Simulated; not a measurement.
## YTl: rattling a relaxed structure

The cell was found from a proposed guess, not taken from experiment.

Method: DFT PBE, scalar-relativistic, plane waves, PAW. Cutoff 420 eV; k points 10×10×8 on the computed 4-atom cell (Γ-centred); Gaussian smearing, width 0.10 eV; no spin polarisation.

The cell below (4 atoms, space group Cmcm (No. 63)) is relaxed within its symmetry.

```yaml
crystal:
  lattice:
    - [2.28850, -5.78176, 0.00000]
    - [2.28850, 5.78176, 0.00000]
    - [0.00000, 0.00000, 4.36631]
  atoms:
    - { symbol: Y, position: [0.13457, 0.86543, 0.25000] }
    - { symbol: Y, position: [0.86543, 0.13457, 0.75000] }
    - { symbol: Tl, position: [0.59321, 0.40679, 0.75000] }
    - { symbol: Tl, position: [0.40679, 0.59321, 0.25000] }
```

For the test a repeat of it with 8 atoms (edges 4.37, 6.22, 8.98 Å) was strained at random (σ = 1.5 % a component), the atoms were moved at random (σ = 0.10 Å), and all was relaxed again on a coarse 6×4×4 mesh (in the run’s order of axes) with 0.20 eV smearing, with no symmetry imposed.

These runs have no spin–orbit coupling, which can matter for Tl.

Task: Is the structure stable against such a distortion?

Result: It returns, within 1 meV/atom of the unmoved cell on that mesh and with the same symmetry when read at 0.1 Å (P-1 at 0.01 Å, so small strains and shifts remain). So it is stable against the distortions that fit this cell and that this random move excites. Modes that don't fit the cell aren't tested.

Wall-clock times, where recorded: PBE single point (8 atoms), 15 s; PBE cell relaxation (2 runs, 4 to 8 atoms), 2.5 to 2.9 min each. They ran on one thread of Intel Xeon Platinum 8488C (Sapphire Rapids). Launch command: `dft run input.yaml --threads 1 --pin off --max-ram 2560MiB --backend cpu --events-out ev --progress --plain --runs-dir out`. The times give a sense of scale, and aren't a controlled comparison. The hosts were shared with other jobs. The program was a development build.
